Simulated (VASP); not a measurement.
# BN (Qingsongite) under strain, part 3 of 4

Aim: follow the gap and pressure of BN (Qingsongite) through compression, expansion and shear. All runs use PBE. Left out of this account: 1 further run (self-consistent run: a reference on another mesh). The start is a cell from a database of measured crystal structures.

VASP 6.6.1; PBE; plane waves and PAW (B, N).

So far, least gap on mesh and path (eV): step 2 (bands, cell as listed) 4.46; step 3 (cell volume +4.0 %) 4.42; step 4 (cell volume +8.0 %) 4.37.

### Step 5. Bands, sheared, principal strains -1.0, +0.0, +1.0 %

The cell is sheared at fixed volume, which lowers its symmetry.

Contents of INCAR:

```
SYSTEM = BN
PREC = Accurate
ENCUT = 520
EDIFF = 1E-06
NELM = 100
ISMEAR = -1
SIGMA = 0.05
LREAL = .FALSE.
ALGO = Normal
GGA = PE
NBANDS = 16
LORBIT = 11
LWAVE = .FALSE.
LCHARG = .FALSE.
KPAR = 2
```

Contents of POSCAR:

```
BN
1.0
    0.0087340000      1.8145620000      1.8246490000
    1.8113090000      0.0043820000      1.8290010000
    1.7956710000      1.8032760000      0.0200200000
B N
1 1
Direct
    0.0000000000      0.0000000000      0.0000000000
    0.2500000000      0.2500000000      0.2500000000
```

Contents of KPOINTS:

```
Automatic mesh
0
Gamma
11 11 11
0 0 0
```

Contents of KPOINTS_OPT:

```
Line mode
16
Line-mode
Reciprocal
  0.50000000   0.50000000   0.50000000 X
  0.00000000   0.00000000   0.00000000 GAMMA

  0.00000000   0.00000000   0.00000000 GAMMA
 -0.50000000   0.00000000   0.00000000 Y

  0.00000000   0.50000000   0.50000000 L
  0.00000000   0.00000000   0.00000000 GAMMA

  0.00000000   0.00000000   0.00000000 GAMMA
  0.00000000  -0.50000000   0.00000000 Z

  0.50000000   0.00000000   0.50000000 N
  0.00000000   0.00000000   0.00000000 GAMMA

  0.00000000   0.00000000   0.00000000 GAMMA
 -0.50000000  -0.50000000   0.00000000 M

  0.00000000   0.00000000   0.50000000 R
  0.00000000   0.00000000   0.00000000 GAMMA
```

PAW data sets: B and N (PBE family, release 64).

Run with:

```bash
mpirun -np 2 vasp_std
```

Output:

```text
[... set-up lines as in an earlier step ...]
 entering main loop
       N       E                     dE             d eps       ncg     rms          rms(c)
DAV:   1     0.137902312213E+02    0.13790E+02   -0.46252E+03 21800   0.498E+02
DAV:   2    -0.179492635757E+02   -0.31739E+02   -0.30749E+02 28392   0.138E+02
DAV:   3    -0.184102395569E+02   -0.46098E+00   -0.46077E+00 23888   0.137E+01
DAV:   4    -0.184105285426E+02   -0.28899E-03   -0.28898E-03 28264   0.396E-01
DAV:   5    -0.184105287198E+02   -0.17725E-06   -0.17725E-06 24280   0.921E-03    0.671E+00
DAV:   6    -0.175295833244E+02    0.88095E+00   -0.25918E+00 26880   0.681E+00    0.326E+00
DAV:   7    -0.174579569261E+02    0.71626E-01   -0.10175E-01 25712   0.203E+00    0.193E+00
DAV:   8    -0.174438599856E+02    0.14097E-01   -0.28652E-02 24920   0.954E-01    0.195E-01
DAV:   9    -0.174440286285E+02   -0.16864E-03   -0.11653E-03 25592   0.202E-01    0.900E-02
DAV:  10    -0.174441192909E+02   -0.90662E-04   -0.13509E-04 25424   0.712E-02    0.152E-02
DAV:  11    -0.174441237082E+02   -0.44173E-05   -0.63226E-06 28400   0.158E-02    0.986E-03
DAV:  12    -0.174441239046E+02   -0.19645E-06   -0.85407E-07 15616   0.493E-03
   1 F= -.17444124E+02 E0= -.17444124E+02  d E =-.707139E-10
 Start KPOINTS_OPT (optional k-point list driver)
k-point batch [1-112\112]
       N       E                     dE             ncg
DAV:   1     0.924884147939E+04   -0.18262E+05     3672
DAV:   2     0.565367992352E+04   -0.35952E+04     4584
DAV:   3     0.559843850562E+04   -0.55241E+02     3768
DAV:   4     0.559841069897E+04   -0.27807E-01     5120
DAV:   5     0.559841068595E+04   -0.13016E-04     3832
DAV:   6     0.559841068594E+04   -0.11357E-07     4168
```

It took 68 s on 2 MPI ranks of AMD EPYC 7R43, shared host; peak memory 0.47 GiB; 2.2 min of CPU time.

Parts of OUTCAR (step 5):

```text
   k-points           NKPTS =    666   k-points in BZ     NKDIM =    666   number of bands    NBANDS=     16

   ENCUT  =  520.0 eV  38.22 Ry    6.18 a.u.   4.78  4.79  4.73*2*pi/ulx,y,z

   NELECT =       8.0000    total number of electrons

 E-fermi :   8.3233

 k-point     1 :       0.0000    0.0000    0.0000
  band No.  band energies     occupation
      1     -12.8283      2.00000
      2       7.3435      2.00000
      3       7.4072      2.00000
      4       7.4568      2.00000
      5      16.0223      0.00000
      6      16.1541      0.00000
      7      16.4216      0.00000
      8      17.8320      0.00000
      9      32.1555      0.00000
    ...

  Total        0.4615744      0.2705693      0.0190692      0.1342315     -0.2906971     -0.4549198
  in kB       62.6163106     36.7049183      2.5868905     18.2095970    -39.4354202    -61.7135531
  external PRESSURE =      33.9693731 kB  Pullay stress =       0.0000000 kB

 POSITION                                       TOTAL-FORCE (eV/Angst)
 -----------------------------------------------------------------------------------
      0.00000      0.00000      0.00000         0.020942      0.028994     -0.015238
      0.90393      0.90556      0.91842        -0.020942     -0.028994      0.015238
 -----------------------------------------------------------------------------------
    total drift:                                0.000026      0.000039     -0.000011

  FREE ENERGIE OF THE ION-ELECTRON SYSTEM (eV)
  ---------------------------------------------------
  free  energy   TOTEN  =       -17.4441239046 eV

  energy  without entropy=      -17.4441239045  energy(sigma->0) =      -17.44412390

[... 1 part as in an earlier step ...]

[... 14 further parts left out ...]
```

The path and its labels are those of the sheared lattice, so a letter need not mean the same point as in the unstrained cell.

This step gave:

```
irreducible k-points              : 666
symmetry operations               : 1
free energy (TOTEN)               : -17.44 eV
Fermi energy                      : 8.323 eV
pressure                          : 3.397 GPa
least gap on mesh and path        : 4.321 eV
least direct gap on mesh and path : 8.565 eV
conduction bottom at k            : 0, 0.5, 0.5
```

The electronic bands at the labelled points (eV, zero at the valence-band top; v1 is the highest filled band, c1 the lowest empty one):

```csv
point,v3,v2,v1,c1,c2,c3,c4
X,-10.77,-1.99,-1.85,10.23,10.66,10.80,15.18
0.53 of the way,-5.11,-1.08,-0.99,9.64,10.11,10.36,13.16
Γ,-0.11,-0.05,0.00,8.57,8.70,8.96,10.38
0.53 of the way,-6.02,-1.33,-1.23,9.59,10.22,10.57,13.77
Y,-10.74,-2.07,-1.93,10.01,10.52,10.85,15.21
jump to L,-8.90,-5.10,-4.94,4.32,9.08,17.81,17.91
0.53 of the way,-3.58,-2.93,-2.81,6.90,11.64,12.88,13.06
Γ,-0.11,-0.05,0.00,8.57,8.70,8.96,10.38
0.47 of the way,-5.07,-1.11,-1.01,9.52,10.06,10.42,13.23
Z,-10.76,-2.02,-1.90,10.07,10.51,10.96,15.20
jump to N,-8.96,-5.09,-4.84,4.39,9.18,17.78,17.94
0.53 of the way,-3.63,-2.93,-2.73,6.94,11.69,12.81,13.11
Γ,-0.11,-0.05,0.00,8.57,8.70,8.96,10.38
0.53 of the way,-4.51,-3.27,-3.21,6.58,11.29,13.75,13.88
M,-9.04,-4.92,-4.85,4.49,9.30,17.80,17.86
jump to R,-10.71,-2.16,-2.03,9.80,10.52,10.65,15.24
0.47 of the way,-5.92,-1.40,-1.30,9.41,10.27,10.39,13.91
Γ,-0.11,-0.05,0.00,8.57,8.70,8.96,10.38
```

Of the projections kept (B, N), the largest for each band there; the rest of the weight can lie on other orbitals:

```
point      v3      v2      v1      c1      c2      c3      c4
    X  B 0.50  N 0.71  N 0.72  B 0.61  B 0.78  B 0.78  N 0.80
    Γ  N 0.86  N 0.86  N 0.85  B 0.92  B 0.92  B 0.90  N 0.71
    Y  B 0.50  N 0.71  N 0.72  B 0.62  B 0.78  B 0.77  N 0.80
    L  N 0.54  N 0.61  N 0.61  B 0.58  B 0.90  B 0.54  B 0.55
    Γ  N 0.86  N 0.86  N 0.85  B 0.92  B 0.92  B 0.90  N 0.71
    Z  B 0.50  N 0.71  N 0.71  B 0.62  B 0.79  B 0.76  N 0.80
```

The electronic bands as a text plot (rows in eV, shown from -8.0 to 10.3 only):

```
    9.9 |++++++   ++++++  +       ++++++  +   +   +    +  ++ ++
    9.2 |    +++++++    ++     +++++    ++     +++      ++  +++++
    8.4 |      +++             +++             ++++             +
    7.6 |                    ++              ++    ++
    6.9 |                   +               +        +
    6.1 |                  +               +
    5.4 |                 +               +           +
    4.6 |               ++              ++             +++
    3.8 |
    3.1 |
    2.3 |
    1.5 |
    0.8 |
    0.0 |      ***              **             ***             **
   -0.7 |    *** ***           * ***           *  *          ***
   -1.5 |****       ***      **     ****      *    *       *** *
   -2.3 |*    *   *   **     *    *    *     *     **     **
   -3.0 |                   *               **      **        *
   -3.8 |    *     *       **      *       **         *
   -4.6 |               ***             ***          * ***   *
   -5.3 |               *  *            *  *
   -6.1 |   *       *               *                 *
   -6.9 |                 *               *                 *
   -7.6 |  *         *   *           *                 *
         X      Γ     Y|L       Γ      Z|N      Γ       M|R     Γ
```

The gap is 4.32 eV, indirect, from Γ to L. That is -0.14 eV from the cell as listed. The pressure is 3.40 GPa, and the symmetry operations fall from 24 to 1.

### Step 6. Bands, volume times 0.96

The cell is compressed evenly, with fractional positions held.

INCAR is that of step 5.

Contents of POSCAR:

```
BN
1.0
    0.0000000000      1.7830713297      1.7830713297
    1.7830713297      0.0000000000      1.7830713297
    1.7830713297      1.7830713297      0.0000000000
B N
1 1
Direct
    0.0000000000      0.0000000000      0.0000000000
    0.2500000000      0.2500000000      0.2500000000
```

KPOINTS is that of step 5.

Contents of KPOINTS_OPT:

```
Line mode
16
Line-mode
Reciprocal
  0.00000000   0.00000000   0.00000000 GAMMA
  0.50000000   0.00000000   0.50000000 X

  0.50000000   0.00000000   0.50000000 X
  0.50000000   0.25000000   0.75000000 W

  0.50000000   0.25000000   0.75000000 W
  0.37500000   0.37500000   0.75000000 K

  0.37500000   0.37500000   0.75000000 K
  0.00000000   0.00000000   0.00000000 GAMMA

  0.00000000   0.00000000   0.00000000 GAMMA
  0.50000000   0.50000000   0.50000000 L

  0.50000000   0.50000000   0.50000000 L
  0.62500000   0.25000000   0.62500000 U

  0.62500000   0.25000000   0.62500000 U
  0.50000000   0.25000000   0.75000000 W

  0.50000000   0.25000000   0.75000000 W
  0.50000000   0.50000000   0.50000000 L

  0.50000000   0.50000000   0.50000000 L
  0.37500000   0.37500000   0.75000000 K

  0.62500000   0.25000000   0.62500000 U
  0.50000000   0.00000000   0.50000000 X
```

Run with:

```bash
mpirun -np 2 vasp_std
```

Output:

```text
[... set-up lines as in an earlier step ...]
 entering main loop
       N       E                     dE             d eps       ncg     rms          rms(c)
DAV:   1     0.144212272312E+02    0.14421E+02   -0.45207E+03  1840   0.496E+02
DAV:   2    -0.179700465817E+02   -0.32391E+02   -0.31413E+02  2368   0.141E+02
DAV:   3    -0.184461090716E+02   -0.47606E+00   -0.47592E+00  1992   0.138E+01
DAV:   4    -0.184463925097E+02   -0.28344E-03   -0.28344E-03  2416   0.392E-01
DAV:   5    -0.184463926738E+02   -0.16418E-06   -0.16417E-06  1976   0.883E-03    0.694E+00
DAV:   6    -0.175152636416E+02    0.93113E+00   -0.25236E+00  2216   0.688E+00    0.341E+00
DAV:   7    -0.174300068774E+02    0.85257E-01   -0.11838E-01  2208   0.216E+00    0.199E+00
DAV:   8    -0.174147719930E+02    0.15235E-01   -0.30157E-02  1992   0.988E-01    0.215E-01
DAV:   9    -0.174149662008E+02   -0.19421E-03   -0.11080E-03  2168   0.204E-01    0.946E-02
DAV:  10    -0.174150531856E+02   -0.86985E-04   -0.12863E-04  2144   0.694E-02    0.160E-02
DAV:  11    -0.174150572865E+02   -0.41009E-05   -0.58648E-06  2320   0.153E-02    0.103E-02
DAV:  12    -0.174150574218E+02   -0.13532E-06   -0.83837E-07  1264   0.488E-03
   1 F= -.17415057E+02 E0= -.17415057E+02  d E =-.458172E-10
 Start KPOINTS_OPT (optional k-point list driver)
k-point batch [1-56\160]
       N       E                     dE             ncg
DAV:   1     0.157665178736E+04   -0.21247E+05     1856
DAV:   2    -0.147916885534E+03   -0.17246E+04     2376
DAV:   3    -0.173566126108E+03   -0.25649E+02     2104
DAV:   4    -0.173580102923E+03   -0.13977E-01     2360
DAV:   5    -0.173580109647E+03   -0.67237E-05     2136
DAV:   6    -0.173580109651E+03   -0.44253E-08     1848
[...]
k-point batch [113-160\160]
       N       E                     dE             ncg
DAV:   1     0.479040192308E+04   -0.20812E+05     1568
DAV:   2     0.328443852938E+04   -0.15060E+04     2032
DAV:   3     0.326380057849E+04   -0.20638E+02     1864
DAV:   4     0.326378901300E+04   -0.11565E-01     1992
DAV:   5     0.326378900733E+04   -0.56654E-05     1920
DAV:   6     0.326378900733E+04   -0.34875E-08     1536
```

Run time: 14 s. Hardware: 2 MPI ranks; peak memory 0.2 GiB.

Parts of OUTCAR (step 6):

```text
   ENCUT  =  520.0 eV  38.22 Ry    6.18 a.u.   4.69  4.69  4.69*2*pi/ulx,y,z

   NELECT =       8.0000    total number of electrons

 E-fermi :   8.8394

 k-point     1 :       0.0000    0.0000    0.0000
  band No.  band energies     occupation
      1     -12.7883      2.00000
      2       7.9142      2.00000
      3       7.9142      2.00000
      4       7.9142      2.00000
      5      16.9292      0.00000
      6      16.9292      0.00000
      7      16.9292      0.00000
      8      18.9360      0.00000
      9      33.4428      0.00000
    ...

  Total        1.4333531      1.4333531      1.4333531      0.0000000      0.0000000     -0.0000000
  in kB      202.5478512    202.5478512    202.5478512      0.0000000      0.0000000     -0.0000000
  external PRESSURE =     202.5478512 kB  Pullay stress =       0.0000000 kB

 POSITION                                       TOTAL-FORCE (eV/Angst)
 -----------------------------------------------------------------------------------
      0.00000      0.00000      0.00000         0.000000      0.000000      0.000000
      0.89154      0.89154      0.89154         0.000000     -0.000000     -0.000000
 -----------------------------------------------------------------------------------
    total drift:                                0.000000      0.000000      0.000000

  FREE ENERGIE OF THE ION-ELECTRON SYSTEM (eV)
  ---------------------------------------------------
  free  energy   TOTEN  =       -17.4150574218 eV

  energy  without entropy=      -17.4150574218  energy(sigma->0) =      -17.41505742

[... 4 parts as in an earlier step ...]

[... 12 further parts left out ...]
```

This step gave:

| Quantity | Value |
| --- | --- |
| irreducible k-points | 56 |
| symmetry operations | 24 |
| free energy (TOTEN) | -17.42 eV |
| Fermi energy | 8.839 eV |
| pressure | 20.25 GPa |
| least gap on mesh and path | 4.501 eV |
| least direct gap on mesh and path | 9.015 eV |
| conduction bottom at k | 0.5, 0, 0.5 |

Electronic bands along the path, in eV, zero at the valence-band top; v1 is the highest filled band, c1 the lowest empty one:

```csv
point,v3,v2,v1,c1,c2,c3,c4
Γ,0.00,0.00,0.00,9.02,9.02,9.02,11.02
0.53 of the way,-4.46,-3.38,-3.38,6.73,11.64,14.30,14.30
X,-9.19,-5.11,-5.11,4.50,9.46,18.55,18.55
0.47 of the way,-8.81,-5.93,-5.84,6.39,10.98,17.03,18.13
W,-7.76,-7.28,-6.80,9.77,13.81,14.76,15.30
0.47 of the way,-8.14,-7.73,-5.42,8.48,13.49,15.02,16.87
K,-8.35,-8.00,-4.25,7.03,13.26,16.33,17.32
0.47 of the way,-6.34,-4.43,-1.35,10.87,11.25,11.88,14.29
Γ,0.00,0.00,0.00,9.02,9.02,9.02,11.02
0.47 of the way,-5.13,-1.07,-1.07,10.00,10.49,10.49,13.89
L,-11.07,-2.02,-2.02,10.69,10.93,10.93,15.68
0.47 of the way,-10.40,-4.33,-2.88,9.23,12.86,12.96,16.15
U,-8.35,-8.00,-4.25,7.03,13.26,16.33,17.32
0.53 of the way,-8.14,-7.73,-5.42,8.48,13.49,15.02,16.87
W,-7.76,-7.28,-6.80,9.77,13.81,14.76,15.30
0.53 of the way,-10.18,-4.70,-3.41,9.80,11.47,14.58,16.27
L,-11.07,-2.02,-2.02,10.69,10.93,10.93,15.68
0.53 of the way,-10.19,-4.88,-3.08,8.90,13.34,13.48,16.11
K,-8.35,-8.00,-4.25,7.03,13.26,16.33,17.32
jump to U,-8.35,-8.00,-4.25,7.03,13.26,16.33,17.32
0.47 of the way,-8.94,-6.34,-4.86,5.59,10.58,17.84,18.14
X,-9.19,-5.11,-5.11,4.50,9.46,18.55,18.55
```

Of the projections kept (B, N), the largest for each band there; the rest of the weight can lie on other orbitals:

| point | v3 | v2 | v1 | c1 | c2 | c3 | c4 |
| --- | --- | --- | --- | --- | --- | --- | --- |
| Γ | N 0.85 | N 0.85 | N 0.85 | B 0.93 | B 0.93 | B 0.93 | N 0.76 |
| X | N 0.54 | N 0.61 | N 0.61 | B 0.56 | B 0.92 | B 0.55 | B 0.55 |
| W | B 0.51 | N 0.65 | N 0.53 | N 0.88 | B 0.74 | B 1.00 | B 0.50 |
| K | N 0.52 | N 0.56 | N 0.63 | B 0.55 | B 0.59 | B 0.59 | B 0.62 |
| Γ | N 0.85 | N 0.85 | N 0.85 | B 0.93 | B 0.93 | B 0.93 | N 0.76 |
| L | B 0.50 | N 0.71 | N 0.71 | B 0.60 | B 0.79 | B 0.79 | N 0.80 |

The electronic bands as a text plot (rows in eV, shown from -8.0 to 10.5 only):

```
   10.1 | +    +  +         + +++    +++   +      +  ++  ++    +
    9.3 |+      ++   ++    +    +++++       +    + ++           +
    8.6 |+++           +                     +             +
    7.8 |   +       +    ++                   + +           +
    7.0 |    +          +                      +             +
    6.3 |     +    +                                          +
    5.5 |      +                                               +
    4.7 |       +++                                             +
    3.9 |
    3.2 |
    2.4 |
    1.6 |
    0.9 |
    0.1 |*                      ****
   -0.7 | *                   ***  ***
   -1.4 |  *                 *  *     **
   -2.2 |   *               *  *    *   ****           ****
   -3.0 |   *              *  *            **         **  **
   -3.8 |    **          **    *     *       **      **     **
   -4.5 |    * *        *    **             *  *    **     *  **
   -5.3 |     * ****   *                        *  *            *
   -6.1 |          **      ***        *      *   *  *          *
   -6.8 |      *     **                           **        *
   -7.6 |            ****** *                 *****          **
         Γ       X    W  K        Γ      L     U  W     L   K|U X
```

The gap is 4.50 eV, indirect, from Γ to X. That is +0.04 eV from the cell as listed. The pressure is 20.25 GPa.

[end of part 3 of 4]

[Lines on the potential files, build, host, timing and source positions are cut from VASP's logs without a mark.]

[Logs are printed without paths, hosts, clocks, repeated set-up lines and the standing remarks that a program may print on its own settings, such as how far it seeks lower states.]

[Hosts, paths, dates, database ids (printed as entryN), source tags and the programs' standing remarks are cut or masked in the printed files.]

[A measured line is paired with the nearest computed mode of its activity, which favours agreement.]

[In band tables of VASP the shares of atoms and orbitals are scaled to a sum of 1 inside the atoms' spheres.]
